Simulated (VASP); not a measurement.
# Sn5S8 in VASP: further runs

The runs below take Sn5S8 through single point, with PBE.

All numbers are computed with VASP 6.6.1; they aren't measurements. Logs are shortened: lines on timing, memory, paths and dates and some standing lists are left out, and cuts for length are marked.

## (1) The structure

The cell holds a slab with vacuum, 13 atoms: a = 7.400 Å, b = 7.400 Å, c = 14.900 Å, α = 90.00°, β = 90.00°, γ = 120.00°.

The cell was built by a generator and needn't be a form met in nature.

## (2) Single point, PBE

Input file INCAR:

```
SYSTEM = Sn5S8
PREC = Accurate
ENCUT = 520
EDIFF = 1E-6
ISMEAR = 0
SIGMA = 0.02
LREAL = .False.
LASPH = .True.
NELM = 100
ALGO = Fast
ISIF = 2
LWAVE = .False.
LCHARG = .False.
GGA = PE
NBANDS = 71
```

Input file KPOINTS:

```
Automatic mesh
0
Gamma
  2 2 1
  0 0 0
```

Input file POSCAR:

```
Sn5S8
1.0
    7.4000000000      0.0000000000      0.0000000000
   -3.7000000000      6.4085880000      0.0000000000
    0.0000000000      0.0000000000     14.9000000000
Sn S
5 8
Direct
   -0.0001234976      0.0001273291      0.1429867785
    0.0103493667      0.5053687333      0.1642161745
    0.4946353047     -0.0103453366      0.1642162416
    0.4946365023      0.5053673290      0.1642356376
   -0.0001541516      0.0001579131      0.3771729530
    0.3206096908      0.1605018141      0.2672306711
    0.1733024818      0.3469725312      0.0576954362
    0.3331917810      0.6668119405      0.2702010738
    0.1732910937      0.8267129982      0.0576900671
    0.8394926933      0.1605113326      0.2672268456
    0.6665409039      0.3334631591      0.0710610067
    0.8395019036      0.6793938072      0.2672306711
    0.6530313233      0.8267012952      0.0576955034
```

Potentials or basis: VASP PAW PBE potentials, release 64 (Sn_d, S).

Launch:

```console
cat potpaw_PBE.64/Sn_d/POTCAR potpaw_PBE.64/S/POTCAR > POTCAR
mpirun -np 1 vasp_std > vasp.out
```

OUTCAR:

```text
SYSTEM = Sn5S8
   PREC = Accurate
   ENCUT = 520
   EDIFF = 1E-6
   ISMEAR = 0
   LREAL = .False.
   LASPH = .True.
   NELM = 100
   ISIF = 2
   GGA = PE

 ion  position               nearest neighbor table
   1  1.000  0.000  0.143-   9 2.56  13 2.56   7 2.56   6 2.77  12 2.77  10 2.77   5 3.49   2 3.71
                             3 3.71   4 3.71   4 3.71   3 3.71   2 3.71
   2  0.010  0.505  0.164-   7 2.60   9 2.60   8 2.60  11 2.60  10 2.69  12 2.69   3 3.58   4 3.58
                             1 3.71   1 3.71
   3  0.495  0.990  0.164-  13 2.60   9 2.60   8 2.60  11 2.60  10 2.69   6 2.69   2 3.58   4 3.58
                             1 3.71   1 3.71
   4  0.495  0.505  0.164-  13 2.60   7 2.60   8 2.60  11 2.60  12 2.69   6 2.69   2 3.58   3 3.58
                             1 3.71   1 3.71
   5  1.000  0.000  0.377-  10 2.63   6 2.63  12 2.63   1 3.49
   6  0.321  0.161  0.267-   5 2.63   4 2.69   3 2.69   1 2.77
   7  0.173  0.347  0.058-   1 2.56   2 2.60   4 2.60
   8  0.333  0.667  0.270-   2 2.60   3 2.60   4 2.60
   9  0.173  0.827  0.058-   1 2.56   2 2.60   3 2.60
  10  0.839  0.161  0.267-   5 2.63   3 2.69   2 2.69   1 2.77
  11  0.667  0.333  0.071-   2 2.60   3 2.60   4 2.60
  12  0.840  0.679  0.267-   5 2.63   4 2.69   2 2.69   1 2.77
  13  0.653  0.827  0.058-   1 2.56   3 2.60   4 2.60

  LATTYP: Found a hexagonal cell.
 ALAT       =     7.4000000000
 C/A-ratio  =     2.0135135135

  Lattice vectors:

 A1 = (   7.4000000000,   0.0000000000,   0.0000000000)
 A2 = (  -3.7000000000,   6.4085880000,   0.0000000000)
 A3 = (   0.0000000000,   0.0000000000,  14.9000000000)

Analysis of symmetry for initial positions (statically):
=====================================================================
 Subroutine PRICEL returns:
 Original cell was already a primitive cell.

 Routine SETGRP: Setting up the symmetry group for a
 hexagonal supercell.

 Subroutine GETGRP returns: Found  2 space group operations
 (whereof  2 operations were pure point group operations)
 out of a pool of 24 trial point group operations.

The static configuration has the point symmetry C_1h.

Analysis of symmetry for dynamics (positions and initial velocities):
=====================================================================
 Subroutine PRICEL returns:
 Original cell was already a primitive cell.

 Routine SETGRP: Setting up the symmetry group for a
 hexagonal supercell.

 Subroutine GETGRP returns: Found  2 space group operations
 (whereof  2 operations were pure point group operations)
 out of a pool of 24 trial point group operations.

The dynamic configuration has the point symmetry C_1h.

 Subroutine INISYM returns: Found  2 space group operations
 (whereof  2 operations are pure point group operations),
 and found     1 'primitive' translations

----------------------------------------------------------------------------------------

                                     Primitive cell

  volume of cell :     706.6109

  direct lattice vectors                    reciprocal lattice vectors
     7.400000000  0.000000000  0.000000000     0.135135135  0.078020307  0.000000000
    -3.700000000  6.408588000  0.000000000     0.000000000  0.156040613  0.000000000
     0.000000000  0.000000000 14.900000000     0.000000000  0.000000000  0.067114094

  length of vectors
     7.400000000  7.400000010 14.900000000     0.156040613  0.156040613  0.067114094

  position of ions in fractional coordinates (direct lattice)
     0.999876502  0.000127329  0.142986779
     0.010349367  0.505368733  0.164216174
     0.494635305  0.989654663  0.164216242
     0.494636502  0.505367329  0.164235638
     0.999845848  0.000157913  0.377172953
     0.320609691  0.160501814  0.267230671
     0.173302482  0.346972531  0.057695436
     0.333191781  0.666811940  0.270201074
     0.173291094  0.826712998  0.057690067
     0.839492693  0.160511333  0.267226846
     0.666540904  0.333463159  0.071061007
     0.839501904  0.679393807  0.267230671
     0.653031323  0.826701295  0.057695503

  ion indices of the primitive-cell ions
   primitive index   ion index
                 1           1
                 2           2
                 3           3
                 4           4
                 5           5
                 6           6
                 7           7
                 8           8
                 9           9
                10          10
                11          11
                12          12
                13          13

----------------------------------------------------------------------------------------

 KPOINTS: Automatic mesh

Automatic generation of k-mesh.
 Grid dimensions read from file:
 generate k-points for:    2    2    1

 Generating k-lattice:

  Cartesian coordinates                     Fractional coordinates (reciprocal lattice)
     0.067567568  0.039010153  0.000000000     0.500000000  0.000000000  0.000000000
     0.000000000  0.078020307  0.000000000     0.000000000  0.500000000  0.000000000
     0.000000000  0.000000000  0.067114094     0.000000000  0.000000000  1.000000000

  Length of vectors
     0.078020307  0.078020307  0.067114094

  Shift w.r.t. Gamma in fractional coordinates (k-lattice)
     0.000000000  0.000000000  0.000000000

 Subroutine IBZKPT returns following result:
 ===========================================

 Found      3 irreducible k-points:

 Following reciprocal coordinates:
            Coordinates               Weight
  0.000000  0.000000  0.000000      1.000000
  0.500000 -0.000000  0.000000      2.000000
  0.500000  0.500000  0.000000      1.000000
   k-points           NKPTS =      3   k-points in BZ     NKDIM =      3   number of bands    NBANDS=     71
   number of dos      NEDOS =    301   number of ions     NIONS =     13
   total plane-waves  NPLWV = 351232
   dimension x,y,z NGX =    56 NGY =   56 NGZ =  112
   dimension x,y,z NGXF=   112 NGYF=  112 NGZF=  224
   ions per type =               5   8
   NGX,Y,Z   is equivalent  to a cutoff of  12.58, 12.58, 12.50 a.u.
   NGXF,Y,Z  is equivalent  to a cutoff of  25.16, 25.16, 24.99 a.u.
 SYSTEM =  Sn5S8
   PREC   = accura    normal or accurate (medium, high low for compatibility)
   ISTART =      0    job   : 0-new  1-cont  2-samecut
   ICHARG =      2    charge: 1-file 2-atom 10-const
   ISPIN  =      1    spin polarized calculation?
   LNONCOLLINEAR =      F non collinear calculations
   LSORBIT =      F    spin-orbit coupling
   LASPH  =      T    aspherical Exc in radial PAW
   ENCUT  =  520.0 eV  38.22 Ry    6.18 a.u.  13.76 13.76 27.70*2*pi/ulx,y,z
   NELM   =    100;   NELMIN=  2; NELMDL= -5     # of ELM steps
   EDIFF  = 0.1E-05   stopping-criterion for ELM
   LREAL  =      F    real-space projection
   EDIFFG = 0.1E-04   stopping-criterion for IOM
   NSW    =      0    number of steps for IOM
   IBRION =     -1    ionic relax: 0-MD 1-quasi-New 2-CG
   NFREE  =      0    steps in history (QN), initial steepest desc. (CG)
   ISIF   =      2    stress and relaxation
   ISYM   =      2    0-nonsym 1-usesym 2-fastsym
   POTIM  = 0.5000    time-step for ionic-motion
   TEBEG  =    0.0;   TEEND  =   0.0 temperature during run
   PSTRESS=    0.0 pullay stress
   NELECT =     118.0000    total number of electrons
   NUPDOWN=      -1.0000    fix difference up-down
   EMIN   =  10.00;   EMAX   =-10.00  energy-range for DOS
   EFERMI =   0.00;   METHOD = LEGACY
   ISMEAR =     0;   SIGMA  =   0.02  broadening in eV -4-tet -1-fermi 0-gaus
   EFERMI_NEDOS =   21; number of points for ismear=-14 and -15
   IALGO  =     68    algorithm
   IMIX   =      4    mixing-type and parameters
     AMIX     =   0.40;   BMIX     =  1.00
     AMIX_MAG =   1.60;   BMIX_MAG =  1.00
  volume/ion in A,a.u.               =      54.35       366.80
  Fermi-wavevector in a.u.,A,eV,Ry     =   0.901520  1.703626 11.057977  0.812738
  Thomas-Fermi vector in A             =   2.024611
   LORBIT       =      0    0 simple, 1 ext, 2 COOP (PROOUT), +10 PAW based schemes
   GGA     = PE    functional components
   LHFCALC =     F    Hartree Fock is set to
   AEXX    =    0.0000 exact exchange contribution
   IVDW    =     0    specifies the selected vdW correction
   LEPSILON=     F    determine dielectric tensor
   LRPA    =     F    only Hartree local field effects (RPA)
 non-spin polarized calculation
 RMM-DIIS sequential band-by-band and
 Gauss-broadening in eV      SIGMA  =   0.02
  energy-cutoff  :      520.00
  volume of cell :      706.61
 maximum number of plane-waves:     19030
 NGX is ok and might be reduce to    56
   NGX = 27   NGY = 27   NGZ = 55

 number of electron     118.0000006 magnetization

 Free energy of the ion-electron system (eV)
  ---------------------------------------------------
  ext. energy  EPLUGINS =         0.00000000
  ---------------------------------------------------
  free energy    TOTEN  =       -55.94841152 eV

  energy without entropy =      -55.94069844  energy(sigma->0) =      -55.94455498

 E-fermi :   0.4169     XC(G=0):  -4.8918

 val. band max:       -0.3755149439   @ k =   0.0000   0.0000   0.0000
 cond. band min:       0.4228911173   @ k =   0.5000   0.5000   0.0000
 fundamental gap:      0.7984060612
 Fermi energy:         0.4168592748

 k-point     1 :       0.0000    0.0000    0.0000
  band No.  band energies     occupation
      1     -22.0952      2.00000
      2     -22.0932      2.00000
      3     -22.0929      2.00000
      4     -22.0232      2.00000
      5     -22.0231      2.00000
      6     -22.0200      2.00000
[... 63 lines left out ...]
     70       3.8975      0.00000
     71       3.9251      0.00000

 k-point     2 :       0.5000   -0.0000    0.0000
  band No.  band energies     occupation
      1     -22.0795      2.00000
      2     -22.0679      2.00000
      3     -22.0674      2.00000
      4     -22.0415      2.00000
      5     -22.0336      2.00000
      6     -22.0091      2.00000
[... 63 lines left out ...]
     70       4.2030      0.00000
     71       4.5069      0.00000

 k-point     3 :       0.5000    0.5000    0.0000
  band No.  band energies     occupation
      1     -22.0798      2.00000
      2     -22.0676      2.00000
      3     -22.0675      2.00000
      4     -22.0411      2.00000
      5     -22.0338      2.00000
      6     -22.0091      2.00000
[... 63 lines left out ...]
     70       4.1692      0.00000
     71       4.5433      0.00000

------------------------ aborting loop because EDIFF is reached ----------------------------------------

  FORCE on cell =-STRESS in cart. coord.  units (eV):
  Direction    XX          YY          ZZ          XY          YZ          ZX
  --------------------------------------------------------------------------------------
  -------------------------------------------------------------------------------------
  Total        5.3178352      5.3156907     -0.1893927     -0.0018572     -0.0002497      0.0004327
  in kB       12.0577178     12.0528553     -0.4294310     -0.0042111     -0.0005661      0.0009811
  external PRESSURE =       7.8937140 kB  Pullay stress =       0.0000000 kB

 VOLUME and BASIS-vectors are now :
 -----------------------------------------------------------------------------
  energy-cutoff  :      520.00
  volume of cell :      706.61
      direct lattice vectors                 reciprocal lattice vectors
     7.400000000  0.000000000  0.000000000     0.135135135  0.078020307  0.000000000
    -3.700000000  6.408588000  0.000000000     0.000000000  0.156040613  0.000000000
     0.000000000  0.000000000 14.900000000     0.000000000  0.000000000  0.067114094

 POSITION                                       TOTAL-FORCE (eV/Angst)
 -----------------------------------------------------------------------------------
      7.39862      0.00082      2.13050        -0.000213      0.000123      0.014872
     -1.79328      3.23870      2.44682         0.006570      0.003954     -0.012474
     -0.00142      6.34229      2.44682        -0.000140     -0.007667     -0.012474
      1.79045      3.23869      2.44711        -0.006651      0.003840     -0.012912
      7.39827      0.00101      5.61988         0.000375     -0.000217      0.011187
      1.77865      1.02859      3.98174         0.019452      0.011094     -0.000242
     -0.00136      2.22360      0.85966         0.000003      0.026834      0.006381
     -0.00159      4.27332      4.02600        -0.000054      0.000031     -0.011260
     -1.77648      5.29806      0.85958         0.023487     -0.013560      0.006139
      5.61835      1.02865      3.98168        -0.019809      0.011436     -0.000581
      3.69859      2.13703      1.05881         0.000099     -0.000057      0.005224
      3.69856      4.35396      3.98174         0.000118     -0.022393     -0.000242
      1.77364      5.29799      0.85966        -0.023237     -0.013419      0.006381
 -----------------------------------------------------------------------------------
    total drift:                               -0.046321     -0.081663      0.001339

  FREE ENERGIE OF THE ION-ELECTRON SYSTEM (eV)
  ---------------------------------------------------
  free  energy   TOTEN  =       -55.9484115168 eV

  energy  without entropy=      -55.9406984351  energy(sigma->0) =      -55.94455498
```

Run time: 5.4 min. Hardware: 1 thread of Intel Xeon Platinum 8488C (Sapphire Rapids), shared host; peak memory 0.73 GiB.

What came out:

```
Free energy            : -55.9484 eV
Largest force          : 0.028 eV/Å
Band gap on the k mesh : none (metal or under the smearing width)
```

Forces in eV/Å, atoms in the order of the input:
```
Sn   0.000  0.000  0.015
Sn   0.007  0.004 -0.012
Sn   0.000 -0.008 -0.012
Sn  -0.007  0.004 -0.013
Sn   0.000  0.000  0.011
S    0.019  0.011  0.000
S    0.000  0.027  0.006
S    0.000  0.000 -0.011
S    0.023 -0.014  0.006
S   -0.020  0.011 -0.001
S    0.000  0.000  0.005
S    0.000 -0.022  0.000
S   -0.023 -0.013  0.006
```

Levels at points of the mesh, in eV from the Fermi level:
```csv
k point,band 54,band 55,band 56,band 57,band 58,band 59,band 60,band 61,band 62,band 63
"(0.00, 0.00, 0.00)",-2.34,-2.34,-2.23,-2.00,-2.00,-0.82,-0.82,-0.79,0.20,1.54
"(0.50, 0.00, 0.00)",-2.60,-2.59,-2.32,-2.15,-1.99,0.01,0.19,0.33,0.40,1.44
"(0.50, 0.50, 0.00)",-2.60,-2.59,-2.32,-2.15,-1.99,0.01,0.19,0.33,0.40,1.44
```

Caveat: the k mesh is coarse (spacing up to 0.49 Å⁻¹), so the values aren't converged.

## (3) Single point, PBE

Input file INCAR:

```
SYSTEM = Sn5S8
ALGO = Fast
EDIFF = 1E-6
ENCUT = 520
GGA = PE
ISIF = 2
ISMEAR = 0
LASPH = .True.
LCHARG = .True.
LELF = .True.
LREAL = .False.
LVHAR = .True.
LWAVE = .False.
NBANDS = 71
NELM = 100
PREC = Accurate
SIGMA = 0.02
```

Input file KPOINTS:

```
k-points
0
Gamma
  2 2 1
  0 0 0
```

Input file POSCAR:

```
Sn5S8
1.0
    7.4000000000      0.0000000000      0.0000000000
   -3.7000000000      6.4085880000      0.0000000000
    0.0000000000      0.0000000000     14.9000000000
Sn S
5 8
Direct
   -0.0056766201     -0.0050816186      0.1477732886
   -0.0018093440      0.5026161769      0.1663000000
    0.4861181508     -0.0251866714      0.1547897315
    0.4968409764      0.5013046556      0.1669100000
    0.0573388735      0.1220323416      0.3821526846
    0.3256037337      0.1614971972      0.2650707383
    0.1667149653      0.3406620928      0.0626144295
    0.3285180838      0.6685491406      0.2689180537
    0.1604553428      0.8207355505      0.0563869799
    0.8290952846      0.1641297584      0.2649851007
    0.6579021698      0.3203916370      0.0692489933
    0.8425333130      0.6945831125      0.2678082550
    0.6546703190      0.8188449624      0.0559008725
```

Potentials or basis: VASP PAW PBE potentials, release 64 (Sn_d, S).

Launch:

```console
cat potpaw_PBE.64/Sn_d/POTCAR potpaw_PBE.64/S/POTCAR > POTCAR
mpirun -np 1 vasp_std > vasp.out
```

Run time: 9.4 min. Hardware: 1 thread of Intel Xeon Platinum 8488C (Sapphire Rapids), shared host; peak memory 0.75 GiB.

Results (log left out):

| Quantity | Value |
| --- | --- |
| Free energy | -55.7406 eV |
| Largest force | 0.217 eV/Å |
| Band gap on the k mesh | none (metal or under the smearing width) |

Forces in eV/Å, atoms in the order of the input:
```
Sn  -0.002  0.013 -0.021
Sn   0.015  0.020  0.006
Sn   0.001  0.010  0.008
Sn  -0.016  0.023 -0.007
Sn   0.007 -0.217  0.004
S   -0.008  0.016 -0.002
S   -0.005  0.017 -0.005
S    0.001  0.038 -0.016
S    0.009  0.018  0.008
S    0.010  0.010  0.008
S    0.004  0.020  0.012
S   -0.005  0.010  0.001
S   -0.010  0.019  0.004
```

Levels at points of the mesh, in eV from the Fermi level:
```
           k point  band 54  band 55  band 56  band 57  band 58  band 59  band 60  band 61  band 62  band 63
(0.00, 0.00, 0.00)    -2.22    -2.17    -2.13    -1.89    -1.83    -0.92    -0.56    -0.50     0.31     1.03
(0.50, 0.00, 0.00)    -2.50    -2.40    -2.25    -1.97    -1.91     0.01     0.27     0.43     0.57     1.11
(0.00, 0.50, 0.00)    -2.67    -2.34    -2.22    -2.09    -1.78     0.22     0.29     0.54     0.57     1.03
(0.50, 0.50, 0.00)    -2.49    -2.39    -2.24    -1.96    -1.93    -0.01     0.25     0.42     0.57     1.11
```

Caveat: the k mesh is coarse (spacing up to 0.49 Å⁻¹), so the values aren't converged.

[end of part 1 of 2]
